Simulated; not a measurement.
All numbers below come from DFT PBE, scalar-relativistic, plane waves, PAW. Settings: cutoff 420 eV, Γ-centred meshes spaced at most about 0.3 Å⁻¹, and about 0.25 Å⁻¹ or finer for metals (2π included), Gaussian smearing. No spin polarisation.

Each guess is relaxed in cell and atoms at zero pressure, on a coarse mesh first where it starts far from rest and then on a converged one. The steps can't lower the symmetry of the start, but it can rise. Energies are static (0 K, no zero-point motion).

Two unrelaxed guesses for Al₄Cl:

A.

```
Al Cl
1.0
    -2.96420    2.96420    2.96420
     2.96420   -2.96420    2.96420
     2.96420    2.96420   -2.96420
Al Cl
4 1
Direct
  0.00000 0.63058 0.00000
  0.36942 0.36942 0.36942
  0.00000 0.00000 0.63058
  0.63058 0.00000 0.00000
  0.00000 0.00000 0.00000
```

B.

```
Al Cl
1.0
     4.48415    0.00000    0.00000
     0.00000    4.48415    0.00000
     0.00000    0.00000    4.48415
Al Cl
4 1
Direct
  0.26849 0.26849 0.26849
  0.73151 0.73151 0.26849
  0.73151 0.26849 0.73151
  0.26849 0.73151 0.73151
  0.00000 0.00000 0.00000
```

Question: Do they relax into the same structure? If not, which is lower?

Answer: No. B ends lower, by 153 meV/atom. A: I-43m at 20.8 Å³/atom → Im-3m at 24.2 Å³/atom; B: P-43m at 18.0 Å³/atom → P-43m at 21.1 Å³/atom. Counting Al atoms around Cl (those within 1.25 times the shortest such distance or 1.15 times the sum of covalent radii, 1.27 where that leaves under three; the shortest distance is added where it exceeds 1.18 times the sum of covalent radii), the end of A has Cl 8 from 2.7 Å and the end of B has Cl 4. End of A. Conventional cell: a = 6.235 Å. Al has 2 Cl at 2.70 Å and 6 Al at 3.12 Å; Cl is surrounded by 8 Al at 2.70 Å. End of B. Conventional cell: a = 4.727 Å. Al is surrounded by 1 Cl at 2.43 Å and 3 Al at 2.71 Å; Cl has 4 Al at 2.43 Å.

Ends held by symmetry can be saddle points. Neither end is the lowest form computed: that has space group I4/mmm (No. 139) and lies 0.33 eV/atom below the better end. Even the lowest of the cells shown lies +0.40 eV/atom against the elements. Some candidate types were left out of the draw beforehand, so a known form may be missing.
